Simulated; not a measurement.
The cell of Cu₃SbP₄ is invented: random cell by space group and Wyckoff sites (R-3m, No. 166). The dimensions are guesses.

```cif
data_structure
_symmetry_space_group_name_H-M 'R-3m:H'
_symmetry_Int_Tables_number 166
_cell_length_a 6.4720
_cell_length_b 6.4720
_cell_length_c 13.2693
_cell_angle_alpha 90.000
_cell_angle_beta 90.000
_cell_angle_gamma 120.000
_cell_volume 481.35
loop_
_atom_site_label
_atom_site_type_symbol
_atom_site_symmetry_multiplicity
_atom_site_Wyckoff_symbol
_atom_site_fract_x
_atom_site_fract_y
_atom_site_fract_z
_atom_site_occupancy
Cu1 Cu 9 e 0.16667 0.33333 0.33333 1
Sb1 Sb 3 b 0.33333 0.66667 0.16667 1
P1 P 9 d 0.16667 0.33333 0.83333 1
P2 P 3 a 0.00000 0.00000 0.00000 1
```

Theory: DFT PBE, scalar-relativistic, plane waves, PAW. Cutoff 420 eV, Gaussian smearing, Γ-centred meshes. Cell and atoms relax first on a coarse mesh, the cell is then made exact in the group found at 0.06 to 0.08 Å, and last on a converged mesh; the steps can't lower the symmetry of their start. No spin polarisation.

A guess keeps its type if space group and coordination stay and the shape of the cell changes little (axis ratios within about 15 %, angles within 6°); the volume may change.

Question: Will the relaxed cell still be of the starting type?

Answer: It doesn't keep its type. The symmetry goes from R-3m (No. 166) to Pm-3m (No. 221). The volume per atom shrinks by 20.9 %, from 20.1 to 15.9 Å³. The shortest distance goes from 2.90 Å (Cu–P, Cu–Sb and P–P) to 2.51 Å (Cu–P, Cu–Sb and P–P). Counting neighbours within 15 % of an atom's shortest distance, the start has Cu 12, P 12, Sb 12 and the end Cu 6, P 6, Sb 6. In detail, at the end around Cu lie 2 Sb at 2.51 Å and 4 P at 2.51 Å; Sb is surrounded by 6 Cu at 2.51 Å; around P on a site of symmetry 4/mmm lie 2 P at 2.51 Å and 4 Cu at 2.51 Å; 1 more site not described.

Space group Pm-3m (No. 221). a = 5.025 Å, b = 5.025 Å, c = 5.025 Å, α = 90.00°, β = 90.00°, γ = 90.00°
```
atom  site  symmetry       x       y       z
  Cu    3c    4/mm.m  0.5000  0.0000  0.5000
  Sb    1b      m-3m  0.5000  0.5000  0.5000
   P    3d    4/mm.m  0.0000  0.5000  0.0000
   P    1a      m-3m  0.0000  0.0000  0.0000
```

The last run used a 6×6×6 mesh for its 8-atom cell and Gaussian smearing of 0.10 eV. The end has R-3m (No. 166) at a tolerance of 0.01 Å; the cell shown is made exact in the group found at 0.05 Å. Spin–orbit coupling, which can matter for Sb, is left out. A structure relaxed within its symmetry needn't be a true minimum. Another cell of the same search, in P-43m, lies 148 meV/atom lower, so this cell isn't the stable form at this level.

Timing: 3 of the runs behind this (PBE cell relaxation; inputs of 8 atoms) needed 42 to 94 s of wall time each, on one thread of Arm Neoverse V1. Launch command: `dft run input.yaml --threads 1 --pin off --max-ram 2560MiB --backend cpu --events-out ev --progress --plain --runs-dir out`. The hosts were shared, and the program was a development build.
